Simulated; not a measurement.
Structures of Si3Bi: which is lowest?

Plane-wave DFT with scalar-relativistic PAW potentials, cutoff 420 eV, Γ-centred meshes chosen by cell and gap, Gaussian smearing with energies taken to zero width. Every cell was relaxed (cell and atoms) in a run of its own, within the symmetry of its start. Functional: PBE.

Relaxed structures (starts from databases or built by putting these elements on another compound's sites):
A. P4/mmm, 4 atoms in the computed cell, a = 4.598 Å, c = 3.808 Å; sites (symmetry × multiplicity) Si 4/mmm × 1 + mmm. × 2, Bi 4/mmm × 1; start: built
B. P6/mmm, 4 atoms in the computed cell, a = 4.971 Å, c = 4.065 Å; sites (symmetry × multiplicity) Si mmm × 3, Bi 6/mmm × 1; start: built
C. Pm-3n, 8 atoms in the computed cell, a = 5.488 Å; sites (symmetry × multiplicity) Si -4m.2 × 6, Bi m-3. × 2; start: built

Q: Rank them by energy. Could pressure change the order?

A:
```tsv
structure	group	E − E(lowest) (meV/atom)	V (Å³/atom)	gap on mesh (eV)
B	P6/mmm	0.0	21.75	0.00
A	P4/mmm	155	20.13	0.00
C	Pm-3n	195	20.66	0.00
```

B is lowest, 155 meV/atom under A. A is denser by 1.62 Å³/atom, so pressure favours it: ΔE/ΔV, with ΔE in eV and 1 eV/Å³ = 160.2 GPa, gives about 15 GPa for equal enthalpy if both cells were rigid; at such pressures compression changes ΔV much, so this is a scale only. Other structures may lie lower than all of these, and vibrations aren't counted.

Spin-orbit coupling is left out, which matters for the bands of heavy elements. For Tl, Pb and Bi spin-orbit coupling shifts energies too.

Timing: 3 timed runs behind this (PBE cell relaxation; inputs of 4 to 8 atoms) took 40 to 63 s of wall time each, on one thread of Arm Neoverse V2. Launch command: `dft run input.yaml --threads 1 --pin off --max-ram 2560MiB --backend cpu --events-out ev --progress --plain --runs-dir out`. The hosts were shared, so the times are rough. The program was a development build.
